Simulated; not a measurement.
# RuN: convergence with LAPW's basis error target

An exercise on one series of results from a longer session: the logs are not shown, and one member is left open.

Program: an electronic-structure code. Level of theory: DFT, PBE, all-electron LAPW, scalar-relativistic. These are calculated values, not measurements.

1 further run of the same task is left out (set aside as unsound or not needed).

## Starting point

It takes space group Fm-3m (No. 225, cubic). Conventional cell: a = 4.305 Å, b = 4.305 Å, c = 4.305 Å, α = 90.00°, β = 90.00°, γ = 90.00°. Around Ru (site symmetry m-3m) lie 6 N at 2.15 Å. N (site symmetry m-3m) has 6 Ru at 2.15 Å as nearest neighbours.

As a file:

```xyz
2
Lattice="0.0000 2.1526 2.1526 2.1526 0.0000 2.1526 2.1526 2.1526 0.0000" Properties=species:S:1:pos:R:3 pbc="T T T"
Ru    0.0000    0.0000    0.0000
N     2.1526    2.1526    2.1526
```

The cell was relaxed by PAW from a hypothetical start (rocksalt type); it needn't be the stable phase of this composition.

Atoms are numbered in the order of the input: Ru1, N2.

Set-up of the first run:

input.yaml reads:

```yaml
crystal:
  lattice:
    - [0.0, 2.1526259986, 2.1526259986]
    - [2.1526259986, 0.0, 2.1526259986]
    - [2.1526259986, 2.1526259986, 0.0]
  atoms:
    - { symbol: Ru, position: [0.0, 0.0, 0.0] }
    - { symbol: "N", position: [0.5, 0.5, 0.5] }
kpoints:
  mp_grid: { grid: [14, 14, 14] }
scf:
  occupations: { method: fermi_dirac, width: 0.08 }
hamiltonian:
  xc: pbe
  pseudopotentials: { kind: all_electron, lapw: { basis_error: 0.03 } }
output:
  forces: true
  stress: true
  eigenvalues: true
```

Steps of the session up to this table: With basis error target 0.03 eV/atom; With basis error target 0.01 eV/atom; With basis error target 0.003 eV/atom; With basis error target 0.0001 eV/atom.

One of the session's tables, all rows but one given; the rest of the session is left out.

```
basis error target (eV/atom)  pressure (GPa)
                        0.03           -0.03
                        0.01               ?
                       0.003           -0.07
                      0.0001           -0.07
```

Q: Estimate the row for basis error target (eV/atom) = 0.01 from the others.

Worked estimate for «pressure (GPa)». A straight line through the neighbours (0.03, -0.03) and (0.003, -0.07) gives -0.03 + (-0.07 + 0.03) × (0.01 − 0.03) / (0.003 − 0.03) = -0.06; a parabola fitted to 3 rows on both sides gives -0.07.

**Answer.** pressure (GPa): -0.06. In «pressure (GPa)» the line misses by 0.00 and the parabola by -0.01.

Energies are those extrapolated to zero smearing.

Cost: 4 timed runs behind this (inputs of 2 atoms) took 10 to 32 s of wall time each, on one thread (processor not recorded). The program was a development build.
